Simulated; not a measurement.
Theory: DFT PBE, scalar-relativistic, plane waves, PAW. Cutoff 420 eV, Γ-centred meshes of about 0.25 Å⁻¹ or finer for metals and 0.3 Å⁻¹ for insulators (2π included), Gaussian smearing. No spin polarisation.

Temperature and zero-point effects are left out.

Two forms of InSbO2 were relaxed alike.

A.

```xyz
8
Lattice="4.2769 0.0000 0.0000 0.0000 5.9919 0.0000 0.0000 0.0000 6.8551" Properties=species:S:1:pos:R:3 pbc="T T T"
In    3.2077    1.6209    1.7437
In    1.0692    4.3709    1.7437
Sb    3.2077    4.6731    5.5738
Sb    1.0692    1.3187    5.5738
O     3.2077    4.1661    0.6054
O     3.2077    0.7199    5.7874
O     1.0692    1.8257    0.6054
O     1.0692    5.2720    5.7874
```

B.

```xyz
8
Lattice="3.8475 0.0000 0.0000 0.0000 3.8475 0.0000 0.0000 0.0000 9.9016" Properties=species:S:1:pos:R:3 pbc="T T T"
In    0.0000    1.9238    8.9582
In    1.9238    0.0000    0.9434
Sb    1.9238    0.0000    6.5383
Sb    0.0000    1.9238    3.3633
O     1.9238    1.9238    7.4374
O     0.0000    0.0000    7.4374
O     0.0000    0.0000    2.4642
O     1.9238    1.9238    2.4642
```

Problem. Which form is favoured at zero pressure, and by what margin per atom?

Solution. They are level within the accuracy (5 meV/atom apart, with A the lower in these runs). A has space group Pma2 (No. 28), 22.0 Å³/atom and a gap of 1.47 eV on its mesh; B has space group P4/nmm (No. 129), 18.3 Å³/atom and no gap. Counting O atoms around In and Sb (those within 1.25 times the shortest such distance or 1.15 times the sum of covalent radii; a plus sign parts nearer from farther groups), A has In 2+2, Sb 4 and B has In 4, Sb 4. In A, In has 2 O at 2.43 Å, 1 O at 2.79 Å and 1 O at 2.95 Å; Sb has 2 O at 1.95–2.05 Å and 2 O at 2.23 Å; O on its first site has 1 Sb at 1.95 Å, 2 In at 2.43 Å and 1 In at 2.79 Å; 1 more site not described. In B, In is surrounded by 4 O at 2.45 Å; Sb has 4 O at 2.12 Å; around O lie 2 Sb at 2.12 Å, 2 In at 2.45 Å and 4 O at 2.72 Å. Both come from trial cells of a structure search, whose lowest cell (Cmcm, 16.5 Å³/atom) lies 124 meV/atom below the lower of the two.

Weakly bound directions are ill-defined at this level, which has no dispersion term (Pma2, P4/nmm), and this can change margins and order among such cells. Spin–orbit coupling, which can matter for Sb, is left out. Kohn–Sham gaps at this level usually fall short of measured ones. The missing spin–orbit coupling can work the other way here. The zero gap of P4/nmm may come from the functional, which often closes small gaps, or the cell may be a true semimetal. Cells relaxed within their symmetry can be saddle points. Some candidate types were left out of the draw beforehand, so a known form may be missing.

Timing: 3 of the runs behind this (PBE cell relaxation; inputs of 8 to 24 atoms) took 69 s to 4.8 min of wall time each, on 1 to 4 threads of AMD EPYC 9R45 (Zen 5). Launch command of the longest: `dft run input.yaml --threads 4 --pin off --max-ram 10240MiB --backend cpu --events-out ev --progress --plain --runs-dir out`. The hosts were shared with other jobs. The program was a development build.
